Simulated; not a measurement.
Level of theory: DFT PBE, scalar-relativistic, plane waves, PAW. Settings: cutoff 420 eV, Γ-centred meshes spaced at most about 0.3 Å⁻¹, and about 0.25 Å⁻¹ or finer for metals (2π included), Gaussian smearing. No spin polarisation in the final relaxations.

All energies are static (0 K, no zero-point motion).

Two forms of MgSc2Br were relaxed alike.

A.

```yaml
crystal:
  lattice:
    - [3.34770, 0.00000, 0.00000]
    - [-1.67385, 2.89920, 0.00000]
    - [0.00000, 0.00000, 11.41554]
  atoms:
    - { symbol: Mg, position: [0.00000, 0.00000, 0.00000] }
    - { symbol: Sc, position: [0.00000, 0.00000, 0.27572] }
    - { symbol: Sc, position: [0.00000, 0.00000, 0.72428] }
    - { symbol: Br, position: [0.00000, 0.00000, 0.50000] }
```

B.

```yaml
crystal:
  lattice:
    - [3.41025, 0.00000, 0.00000]
    - [-1.70512, 2.95336, 0.00000]
    - [0.00000, 0.00000, 9.29950]
  atoms:
    - { symbol: Mg, position: [0.00000, 0.00000, 0.00000] }
    - { symbol: Sc, position: [0.66667, 0.33333, 0.73674] }
    - { symbol: Sc, position: [0.33333, 0.66667, 0.26326] }
    - { symbol: Br, position: [0.00000, 0.00000, 0.50000] }
```

Problem. Which is lower in energy, and by how much?

Solution. B is lower, by 0.39 eV/atom. A has space group P6/mmm (No. 191), 27.7 Å³/atom and no gap on its mesh; B has space group P-3m1 (No. 164), 23.4 Å³/atom and no gap. Counting Mg or Sc atoms around Br (for each partner element, those within 1.25 times its shortest distance or 1.15 times the sum of covalent radii, where it is the nearest in units of that sum or under 1.3), A has Br 2 and B has Br 6. The denser one is the lower, and pressure would at first widen the difference. In A, Mg has 2 Sc at 3.15 Å and 6 Mg at 3.35 Å; Sc has 1 Br at 2.56 Å, 1 Mg at 3.15 Å and 6 Sc at 3.35 Å; Br has 2 Sc at 2.56 Å. In B, Mg has 6 Sc at 3.14 Å and 6 Mg at 3.41 Å; Sc has 3 Br at 2.95 Å, 3 Mg at 3.14 Å and 6 Sc at 3.41 Å; Br has 6 Sc at 2.95 Å and 6 Br at 3.41 Å. Both come from invented guesses.

In P6/mmm, P-3m1 an odd number of electrons in the primitive cell allows no gap without spin; a larger cell or a magnetic state could open one. Cells relaxed within their symmetry can be saddle points.

Run times: of two of the runs behind this (PBE cell relaxation; inputs of 4 atoms), the shorter took 1.9 min of wall time and the longer 3 min, on one thread of Arm Neoverse N1. Launch command: `dft run input.yaml --threads 1 --pin off --max-ram 2560MiB --backend cpu --events-out ev --progress --plain --runs-dir out`. The hosts were shared, so the times are rough. The program was a development build.
